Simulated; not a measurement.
# Ca on Y(0001): change of the work function, part 3 of 6

Wanted: Δφ(θ) for Ca/Y(0001), starting from the hcp site.

Plane-wave DFT, PBE, built-in PAW (the session's first sound run).

So far, work function, upper face (eV): step 2 (the clean slab) 3.35; step 3 (37 atoms, coverage 0.111 ML, cell 3x3) 2.95.

## Step 4: The covered slab, k-mesh 5×5×1, coverage 0.25 ML

System of this step: Ca/Y(0001). The cell holds 17 atoms: 16 Y and 1 Ca. Its edges and angles: a = 7.300 Å, b = 7.300 Å, c = 29.745 Å, α = 90.0°, β = 90.0°, γ = 60.0°. Vacuum lies along c.

Another coverage, to see how the dipoles act on each other as their distance changes.

Contents of input.yaml:

```yaml
crystal:
  lattice:
    - [7.3, 0.0, 0.0]
    - [3.65, 6.3219854476, 0.0]
    - [0.0, 0.0, 29.7453839657]
  atoms:
    - { symbol: "Y", position: [0.3333333333, 0.3333333333, 0.3025679551] }
    - { symbol: "Y", position: [0.0, 0.0, 0.3989551795] }
    - { symbol: "Y", position: [0.3333333333, 0.3333333333, 0.4962338179] }
    - { symbol: "Y", position: [0.0, 0.0, 0.589392024] }
    - { symbol: "Y", position: [0.3333333333, 0.8333333333, 0.3025679551] }
    - { symbol: "Y", position: [0.0, 0.5, 0.3989551795] }
    - { symbol: "Y", position: [0.3333333333, 0.8333333333, 0.4962338179] }
    - { symbol: "Y", position: [0.0, 0.5, 0.589392024] }
    - { symbol: "Y", position: [0.8333333333, 0.3333333333, 0.3025679551] }
    - { symbol: "Y", position: [0.5, 0.0, 0.3989551795] }
    - { symbol: "Y", position: [0.8333333333, 0.3333333333, 0.4962338179] }
    - { symbol: "Y", position: [0.5, 0.0, 0.589392024] }
    - { symbol: "Y", position: [0.8333333333, 0.8333333333, 0.3025679551] }
    - { symbol: "Y", position: [0.5, 0.5, 0.3989551795] }
    - { symbol: "Y", position: [0.8333333333, 0.8333333333, 0.4962338179] }
    - { symbol: "Y", position: [0.5, 0.5, 0.589392024] }
    - { symbol: Ca, position: [0.3333333333, 0.3333333333, 0.6974320449] }
kpoints:
  mp_grid: { grid: [5, 5, 1] }
hamiltonian:
  xc: pbe
scf:
  occupations: { method: fermi_dirac, width: 0.1 }
  convergence: { dr2_threshold: 1.0e-08 }
efield:
  axis: 3
  dipole_correction: true
  ramp_position: 0.97
  ramp_width: 0.06
relax:
  f_tol: 0.02
  max_steps: 60
  constraints: [{ sites: [0, 1, 4, 5, 8, 9, 12, 13] }]
output:
  bader: true
  dos: { projected: true, e_range: [-8, 4] }
  write_potential: true
  write_density: true
  volumetric_format: npy
  elf: true
```

Run with:

```console
$ dft run input.yaml --threads 8 --pin off --max-ram 12288MiB --backend cpu --events-out ev --progress --plain --runs-dir out
```

Numbers of over 12 decimals in the logs are rounded to 6 here.

The log of the run:

```text
[...]
Crystal: 17 atoms, lattice volume = 1372.764 Å³
Basis set: ecut = 420 eV, 26799 PW (Γ), exchange–correlation on 100×100×400 points (8 copies of the dense FFT grid, shifted against one another)
Bands: 112, of which v1, the nominal top of the filled ones, is band 93 counted from 1 (92 counted from 0)
Symmetry: 6 space group operations
[...]
k-points: 5 of 25 (time reversal used)
[...]
SCF iter   1: F=—  HF=-63390.992019 eV  |F-HF|=—  |Δ(HF+E_count)|=         —  Δρ=6.90e-3  dr2=4.10e1  ethr=1.77e-3  p=0.398 e·Å  D=5.24e-2 V/Å  ΔV_dip=-1.56 eV  dr2_dipole=2.04e1  V_vac-E_F(+/−)=1.49/3.05 eV  ⟨swp⟩=16.6  Hψ=3236  notcnv=0
[...]
SCF iter  11: F=-63390.270980 eV  HF=-63390.270980 eV  |F-HF|=2.18e-11  |Δ(HF+E_count)|=   6.00e-8  Δρ=3.97e-7  dr2=6.39e-9  ethr=5.38e-12  p=0.222 e·Å  D=2.93e-2 V/Å  ΔV_dip=-0.87 eV  dr2_dipole=6.60e-10  V_vac-E_F(+/−)=2.49/3.36 eV  ⟨swp⟩=11.2  Hψ=4624  notcnv=0
SCF 1 converged in 11 iterations: F = -63390.270980 eV  dr2 = 6.39e-9
[...]
relax step   1: F+E_penalty+E_count = -63390.27098032 eV  Δ(F+E_penalty+E_count) = +0.000e0 eV  max|allowed force component| = 5.287e-1 eV/Å  Δτ_max = 0.0000 Å  (11 SCF iters, accepted)
[...]
SCF iter   9: F=-63390.360068 eV  HF=-63390.360068 eV  |F-HF|=3.97e-9  |Δ(HF+E_count)|=   5.64e-8  Δρ=4.74e-7  dr2=9.01e-9  ethr=1.28e-12  p=0.219 e·Å  D=2.89e-2 V/Å  ΔV_dip=-0.86 eV  dr2_dipole=1.57e-9  V_vac-E_F(+/−)=2.50/3.36 eV  ⟨swp⟩=11.2  Hψ=4359  notcnv=0
SCF 2 converged in 9 iterations: F = -63390.360068 eV  dr2 = 9.01e-9
relax step   2: F+E_penalty+E_count = -63390.36006845 eV  Δ(F+E_penalty+E_count) = -8.909e-2 eV  max|allowed force component| = 4.197e-1 eV/Å  Δτ_max = 0.1460 Å  (9 SCF iters, accepted)
SCF iter   1: F=—  HF=-63390.439309 eV  |F-HF|=—  |Δ(HF+E_count)|=         —  Δρ=1.86e-3  dr2=4.41e-1  ethr=1.42e-3  p=0.219 e·Å  D=2.89e-2 V/Å  ΔV_dip=-0.86 eV  dr2_dipole=6.81e-2  V_vac-E_F(+/−)=2.51/3.37 eV  ⟨swp⟩=5.4  Hψ=1245  notcnv=0
[...]
SCF iter  10: F=-63390.408589 eV  HF=-63390.408589 eV  |F-HF|=9.60e-10  |Δ(HF+E_count)|=   3.33e-8  Δρ=2.57e-7  dr2=2.95e-9  ethr=5.38e-12  p=0.204 e·Å  D=2.69e-2 V/Å  ΔV_dip=-0.80 eV  dr2_dipole=1.84e-13  V_vac-E_F(+/−)=2.56/3.36 eV  ⟨swp⟩=12.8  Hψ=4883  notcnv=0
SCF 3 converged in 10 iterations: F = -63390.408589 eV  dr2 = 2.95e-9
relax step   3: F+E_penalty+E_count = -63390.40858861 eV  Δ(F+E_penalty+E_count) = -4.852e-2 eV  max|allowed force component| = 9.263e-2 eV/Å  Δτ_max = 0.1949 Å  (10 SCF iters, accepted)
[...]
relax step   4: F+E_penalty+E_count = -63390.41296623 eV  Δ(F+E_penalty+E_count) = -4.378e-3 eV  max|allowed force component| = 4.794e-2 eV/Å  Δτ_max = 0.0509 Å  (9 SCF iters, accepted)
[...]
relax step   5: F+E_penalty+E_count = -63390.41310845 eV  Δ(F+E_penalty+E_count) = -1.422e-4 eV  max|allowed force component| = 4.269e-2 eV/Å  Δτ_max = 0.0413 Å  (8 SCF iters, accepted)
SCF iter   1: F=—  HF=-63390.415460 eV  |F-HF|=—  |Δ(HF+E_count)|=         —  Δρ=3.58e-4  dr2=1.17e-2  ethr=1.67e-4  p=0.206 e·Å  D=2.71e-2 V/Å  ΔV_dip=-0.81 eV  dr2_dipole=8.94e-5  V_vac-E_F(+/−)=2.56/3.36 eV  ⟨swp⟩=2.0  Hψ=822  notcnv=0
[...]
SCF iter   8: F=-63390.413854 eV  HF=-63390.413854 eV  |F-HF|=6.48e-9  |Δ(HF+E_count)|=   1.98e-8  Δρ=3.27e-7  dr2=1.69e-9  ethr=5.38e-12  p=0.206 e·Å  D=2.71e-2 V/Å  ΔV_dip=-0.81 eV  dr2_dipole=1.78e-13  V_vac-E_F(+/−)=2.55/3.36 eV  ⟨swp⟩=11.0  Hψ=4140  notcnv=0
SCF 6 converged in 8 iterations: F = -63390.413854 eV  dr2 = 1.69e-9
relax step   6: F+E_penalty+E_count = -63390.41385396 eV  Δ(F+E_penalty+E_count) = -7.455e-4 eV  max|allowed force component| = 4.427e-3 eV/Å  Δτ_max = 0.0265 Å  (8 SCF iters, accepted)
[...]
SCF converged after 8 iterations
Free energy (F): -63390.413854 eV
[...]
Internal energy: -63389.262343 eV  (E = F + TS)
E sigma→0 (E₀):  -63389.838099 eV
Entropy (-TS):   -1.151511 eV (-67.736 meV/atom)
Fermi energy:    2.094279 eV
Dipole field:    D = 0.027143 V/Å  (p = 0.205917 e·Å, saw-weighted, corrected)
Work function:   Φ+ = 2.5538 eV   Φ− = 3.3612 eV
[...]
--- Forces (eV/Å), atoms counted from 1 ---
  atom   1  Y     -0.00000000     0.00000000     0.17550308
  atom   2  Y      0.00000000    -0.00000000    -0.16465603
  atom   3  Y      0.00000000     0.00000000     0.00442740
  atom   4  Y      0.00000000    -0.00000000    -0.00038622
  atom   5  Y     -0.00109797     0.00063391     0.17400713
  atom   6  Y     -0.01975156     0.01140357    -0.17824526
  atom   7  Y      0.00187533    -0.00108272     0.00024994
  atom   8  Y      0.00224591    -0.00129668     0.00032302
  atom   9  Y      0.00000000    -0.00126783     0.17400713
  atom  10  Y      0.00000000    -0.02280714    -0.17824526
  atom  11  Y      0.00000000     0.00216544     0.00024994
  atom  12  Y      0.00000000     0.00259336     0.00032302
  atom  13  Y      0.00109797     0.00063391     0.17400713
  atom  14  Y      0.01975156     0.01140357    -0.17824526
  atom  15  Y     -0.00187533    -0.00108272     0.00024994
  atom  16  Y     -0.00224591    -0.00129668     0.00032302
  atom  17  Ca    -0.00000000    -0.00000000    -0.00390418
  max |Σ_I F_I| component: 1.14e-5 eV/Å
--- Band table (eV; the first three rows and the last of 5) ---
  k-point 0: bands = [... 89 lower, 1.8448, 1.9244, 1.9813, 1.9959, 1.9959, 2.2721, 2.3851, 2.4568, ... 15 higher]
  k-point 1: bands = [... 89 lower, 1.8801, 1.9362, 1.9967, 2.0028, 2.0552, 2.2842, 2.3644, 2.4009, ... 15 higher]
  k-point 2: bands = [... 89 lower, 1.8767, 1.9108, 2.0721, 2.1164, 2.1403, 2.1707, 2.1885, 2.2038, ... 15 higher]
  k-point 4: bands = [... 89 lower, 1.9542, 1.9849, 1.9934, 2.0435, 2.0868, 2.1728, 2.1978, 2.2193, ... 15 higher]
--- Relaxed structure (6 steps of the walk, 6 accepted, 0 SCFs on fresh bases) ---
  F+E_penalty+E_count = -63390.41385396 eV   max|allowed force component| = 4.427e-3 eV/Å
  atoms:
    - { symbol: Y, position: [0.333333, 0.333333, 0.3025679551] }
    - { symbol: Y, position: [1.632680918509386e-17, 1.6326809185093863e-17, 0.3989551795] }
    - { symbol: Y, position: [0.333333, 0.333333, 0.494169] }
    - { symbol: Y, position: [1.632680918509386e-17, 1.6326809185093863e-17, 0.597408] }
    - { symbol: Y, position: [0.333333, 0.833333, 0.3025679551] }
    - { symbol: Y, position: [5.551115123125783e-17, 0.5, 0.3989551795] }
    - { symbol: Y, position: [0.330534, 0.834733, 0.496511] }
    - { symbol: Y, position: [0.00671112, 0.496644, 0.587670] }
    - { symbol: Y, position: [0.833333, 0.333333, 0.3025679551] }
    - { symbol: Y, position: [0.5, 1.6326809185093863e-17, 0.3989551795] }
    - { symbol: Y, position: [0.834733, 0.330534, 0.496511] }
    - { symbol: Y, position: [0.496644, 0.00671112, 0.587670] }
    - { symbol: Y, position: [0.833333, 0.833333, 0.3025679551] }
    - { symbol: Y, position: [0.5, 0.5, 0.3989551795] }
    - { symbol: Y, position: [0.834733, 0.834733, 0.496511] }
    - { symbol: Y, position: [0.496644, 0.496644, 0.587670] }
    - { symbol: Ca, position: [0.333333, 0.333333, 0.686225] }
--- Bader charges: 17 sites ---
  site symbol  charge [e]  shift [e] shared [e]
     0      Y     -0.0846     0.0000    -0.1141
     1      Y      0.2308     0.0000     0.1248
     2      Y      0.1493     0.0000     0.0209
     3      Y      0.1044     0.0000     0.0928
     4      Y     -0.0714     0.0000    -0.1000
     5      Y      0.1914     0.0000     0.1026
     6      Y      0.1389     0.0000     0.0298
     7      Y     -0.1632     0.0000    -0.1998
     8      Y     -0.0714     0.0000    -0.1000
     9      Y      0.1914     0.0000     0.1026
    10      Y      0.1389     0.0000     0.0298
    11      Y     -0.1633     0.0000    -0.1999
    12      Y     -0.0714     0.0000    -0.1000
    13      Y      0.1914     0.0000     0.1025
    14      Y      0.1389     0.0000     0.0298
    15      Y     -0.1633     0.0000    -0.1999
    16     Ca      0.3876     0.0000     0.3781
  maxima off the nuclei: 10, with 1.0746 electrons
[...]
charge, to which what the maxima have on the atom's side is counted
  estimated error of the sums over rays = 6.9e-4 e
```

Wall time 4 min (8 threads of Arm Neoverse N1, shared host); peak memory 3.8 GiB; 22 min of CPU time.

Relaxation path:

```
step  energy less that of the first step (eV)  largest force component (eV/Å)
   1                                   0.0000                          0.5287
   2                                  -0.0891                          0.4197
   3                                  -0.1376                          0.0926
   4                                  -0.1420                          0.0479
   5                                  -0.1421                          0.0427
   6                                  -0.1429                          0.0044
```

The run keeps the 6 symmetry operations that it works with, so distortions that break them were not tested.

The atoms that moved most (Å):

```
atom      dx      dy      dz  length
Ca17   0.000   0.000  -0.333   0.333
  Y4   0.000   0.000   0.238   0.238
  Y8   0.037  -0.021  -0.051   0.067
 Y16  -0.037  -0.021  -0.051   0.067
 Y12   0.000   0.042  -0.051   0.067
  Y3   0.000   0.000  -0.061   0.061
  Y7  -0.015   0.009   0.008   0.020
 Y15   0.015   0.009   0.008   0.020
```

Final coordinates:

```xyz
17
Lattice="7.3000 0.0000 0.0000 3.6500 6.3220 0.0000 0.0000 0.0000 29.7454" Properties=species:S:1:pos:R:3
Y     3.6500    2.1073    9.0000
Y     0.0000    0.0000   11.8671
Y     3.6500    2.1073   14.6993
Y     0.0000    0.0000   17.7701
Y     5.4750    5.2683    9.0000
Y     1.8250    3.1610   11.8671
Y     5.4597    5.2772   14.7689
Y     1.8617    3.1398   17.4805
Y     7.3000    2.1073    9.0000
Y     3.6500    0.0000   11.8671
Y     7.3000    2.0896   14.7689
Y     3.6500    0.0424   17.4805
Y     9.1250    5.2683    9.0000
Y     5.4750    3.1610   11.8671
Y     9.1403    5.2772   14.7689
Y     5.4383    3.1398   17.4805
Ca    3.6500    2.1073   20.4120
```

This step gave:

| Property | Result |
| --- | --- |
| energy at zero smearing | -63389.8381 eV |
| work function, upper face | 2.554 eV |
| work function, lower face | 3.361 eV |
| dipole along the normal | 0.2059 e·Å |
| step between the vacuum levels | -0.8074 eV |

The density of states has structure finer than the step of the table below, so its rows give means over 0.25 eV, whole bins alone (the curve runs from -8 to 0.75 eV). Peaks (eV: height): -0.480: 32.7, -0.210: 33.6, -0.150: 34.8, -0.030: 51.2, 0.120: 48.8, 0.270: 63.7, 0.330: 93.4.

The density of states by energy, zero at the Fermi level; means over each step:

energy (eV), density of states (states/eV a cell) and a bar:
```
    -4.50        0.0 
    -4.25        1.2 #
    -4.00        1.4 #
    -3.75        2.1 ##
    -3.50        3.6 ###
    -3.25        3.7 ###
    -3.00        3.4 ##
    -2.75        3.9 ###
    -2.50        5.7 ####
    -2.25        9.3 #######
    -2.00        5.0 ####
    -1.75       15.1 ###########
    -1.50       14.4 ##########
    -1.25       17.2 ############
    -1.00       18.4 #############
    -0.75       20.7 ###############
    -0.50       19.8 ##############
    -0.25       24.9 ##################
     0.00       31.2 ######################
     0.25       42.3 ##############################
     0.50       21.4 ###############
```

Projected DOS per atom over height of the atomic layer and energy from the Fermi level. Layers: Y4 Y4 Y4 Y4 Ca from below.

Values in states/eV, 22 rows by 5 columns, each cell a mean:
```
1.93 0.83 0.76 0.94 0.32
2.68 1.38 1.38 2.38 0.19
2.08 1.99 1.96 2.22 0.16
1.05 1.01 1.13 1.29 0.86
1.03 1.15 1.17 1.11 0.87
0.90 1.00 0.97 0.89 0.31
0.73 0.77 0.77 0.72 0.31
0.41 0.57 0.56 0.38 0.13
0.43 0.29 0.29 0.41 0.20
0.23 0.21 0.20 0.24 0.06
0.21 0.21 0.20 0.22 0.04
0.10 0.15 0.15 0.10 0.02
0.05 0.10 0.10 0.05 0.01
0.00 0.00 0.00 0.00 0.00
0.00 0.00 0.00 0.00 0.00
0.00 0.00 0.00 0.00 0.00
0.00 0.00 0.00 0.00 0.00
0.00 0.00 0.00 0.00 0.00
0.00 0.00 0.00 0.00 0.00
0.00 0.00 0.00 0.00 0.00
0.00 0.00 0.00 0.00 0.00
0.00 0.00 0.00 0.00 0.00
```
Columns: height of the atomic layer (Å) from 9 to 20.4; rows upwards: energy from the Fermi level (eV) from -7.96 to 0.745.

Electrostatic potential energy in the ca plane at fractional y = 0.331, with atoms of Y and Ca within 0.2 Å of it. With pseudopotentials it is smooth inside the atoms' cores, unlike the true potential.

Values in eV, 11 rows by 16 columns, each cell a mean:
```
  2   2   1 -23 -17   2   1   3   5   6   5   5   5   5   5   5
  4   4  -2 -42 -35   2   4   4   5   6   5   5   5   5   5   5
  3   3   0 -33 -26   2   3   4   5   6   5   5   5   5   5   5
 -1  -1   3  -4  -2   2  -3   1   5   5   5   5   5   5   5   5
 -5  -5   3   3   3   1  -8  -1   4   3   3   4   5   5   5   5
 -1  -1   2  -8  -3   2  -3   1   1  -7  -1   3   4   5   5   5
  4   3  -2 -39 -26   2   3   3  -7 -39 -12   2   4   5   5   5
  4   4  -4 -43 -31   2   4   4 -10 -45 -16   2   4   5   5   5
  1   1   1 -18 -10   2   0   2  -1 -16  -4   3   4   5   5   5
 -4  -4   3   1   2   1  -7  -1   3   1   2   4   5   5   5   5
 -3  -3   3   1   1   2  -6   0   5   5   4   5   5   5   5   5
```
Columns run along c (16.0 Å, from fractional 0.37 to 0.91 of the cell; values clipped at the 3rd and 97th percentile), rows up along a (7.3 Å). Atoms in or near the plane, at fractional coordinates: Y at (0.49, 0.33), Y at (0.50, 0.83), Ca at (0.69, 0.33).

ELF in the ca plane at fractional y = 0.331, with atoms of Y and Ca within 0.2 Å of it. It is the smooth field of the valence electrons, not physical close to the nuclei.

Values, 11 rows by 16 columns, each cell a mean:
```
0.31 0.29 0.23 0.57 0.45 0.28 0.26 0.25 0.41 0.35 0.19 0.07 0.02 0.00 0.00 0.00
0.69 0.65 0.30 0.73 0.70 0.38 0.64 0.46 0.38 0.22 0.08 0.02 0.00 0.00 0.00 0.00
0.47 0.44 0.25 0.72 0.61 0.33 0.41 0.34 0.40 0.28 0.13 0.04 0.01 0.00 0.00 0.00
0.15 0.15 0.28 0.21 0.21 0.24 0.16 0.16 0.48 0.48 0.33 0.20 0.07 0.01 0.00 0.00
0.20 0.21 0.36 0.26 0.35 0.25 0.30 0.19 0.52 0.28 0.27 0.48 0.32 0.07 0.01 0.00
0.18 0.17 0.23 0.29 0.23 0.26 0.18 0.24 0.29 0.27 0.12 0.53 0.67 0.24 0.02 0.00
0.55 0.51 0.28 0.76 0.61 0.41 0.45 0.46 0.32 0.83 0.42 0.43 0.83 0.43 0.05 0.00
0.68 0.64 0.32 0.74 0.67 0.44 0.59 0.52 0.37 0.83 0.49 0.41 0.85 0.46 0.06 0.00
0.24 0.23 0.22 0.50 0.34 0.30 0.19 0.30 0.25 0.52 0.20 0.49 0.74 0.32 0.03 0.00
0.18 0.18 0.33 0.21 0.29 0.24 0.26 0.19 0.46 0.15 0.18 0.53 0.44 0.12 0.01 0.00
0.18 0.18 0.33 0.19 0.24 0.24 0.23 0.17 0.52 0.49 0.37 0.30 0.13 0.02 0.00 0.00
```
Columns run along c (16.0 Å, from fractional 0.37 to 0.91 of the cell), rows up along a (7.3 Å). Atoms in or near the plane, at fractional coordinates: Y at (0.49, 0.33), Y at (0.50, 0.83), Ca at (0.69, 0.33).

Valence density in the ca plane at fractional y = 0.331, with atoms of Y and Ca within 0.2 Å of it. It is the smooth field of the valence electrons, not physical close to the nuclei.

Values in e/Å³, 11 rows by 16 columns, each cell a mean:
```
0.1 0.1 0.1 1.1 0.8 0.1 0.1 0.1 0.0 0.0 0.0 0.0 0.0 0.0 0.0 0.0
0.1 0.1 0.2 2.8 2.2 0.1 0.1 0.1 0.0 0.0 0.0 0.0 0.0 0.0 0.0 0.0
0.1 0.1 0.2 1.9 1.4 0.1 0.1 0.1 0.0 0.0 0.0 0.0 0.0 0.0 0.0 0.0
0.2 0.2 0.1 0.2 0.2 0.1 0.2 0.1 0.0 0.0 0.0 0.0 0.0 0.0 0.0 0.0
0.2 0.2 0.1 0.1 0.1 0.1 0.4 0.1 0.1 0.0 0.0 0.0 0.0 0.0 0.0 0.0
0.2 0.1 0.1 0.4 0.2 0.1 0.2 0.1 0.1 0.3 0.1 0.0 0.0 0.0 0.0 0.0
0.1 0.1 0.2 2.4 1.4 0.1 0.1 0.1 0.4 3.4 0.6 0.0 0.0 0.0 0.0 0.0
0.1 0.1 0.3 2.9 1.9 0.1 0.1 0.1 0.6 4.8 0.8 0.0 0.0 0.0 0.0 0.0
0.1 0.1 0.1 0.8 0.5 0.1 0.1 0.1 0.1 0.8 0.1 0.0 0.0 0.0 0.0 0.0
0.2 0.2 0.1 0.1 0.1 0.1 0.3 0.1 0.1 0.0 0.0 0.0 0.0 0.0 0.0 0.0
0.2 0.2 0.1 0.1 0.1 0.1 0.3 0.1 0.0 0.0 0.0 0.0 0.0 0.0 0.0 0.0
```
Columns run along c (16.0 Å, from fractional 0.37 to 0.91 of the cell), rows up along a (7.3 Å). Atoms in or near the plane, at fractional coordinates: Y at (0.49, 0.33), Y at (0.50, 0.83), Ca at (0.69, 0.33).

The relaxation took 6 steps and lowered the energy by 0.14 eV; the largest force on the free atoms ends at 0.0044 eV/Å.

By hand: a sheet of dipoles makes a step −p/(ε₀A) in the electron's potential. With e/ε₀ = 180.95 V·Å, p = 0.2059 e·Å and A = 46.15 Å², that is −180.95 × (0.2059) / 46.15 = -0.807 eV, and the two vacuum levels of the run differ by -0.807 eV.

The covered face has 2.55 eV, -0.80 eV against the clean one; the bare back face has moved by -0.00 eV, a measure of how thin the slab is.

(Part 3 of 6 ends here.)

[Logs are printed without paths, hosts, clocks, repeated set-up lines and the standing remarks that a program may print on its own settings, such as how far it seeks lower states.]

[Hosts, paths, dates, database ids (printed as entryN), source tags and the programs' standing remarks are cut or masked in the printed files.]

[Maps of the electrostatic potential energy from the program leave out the sawtooth potential of an applied field or a dipole correction, so their vacuum need not be flat; planar profiles and work functions include it.]

[The density of states shown here was stored with 400 of the rows of the run's finer table, so its peaks can read low, often by over a quarter, or be missed, and its means over a window can be off by a tenth or more.]
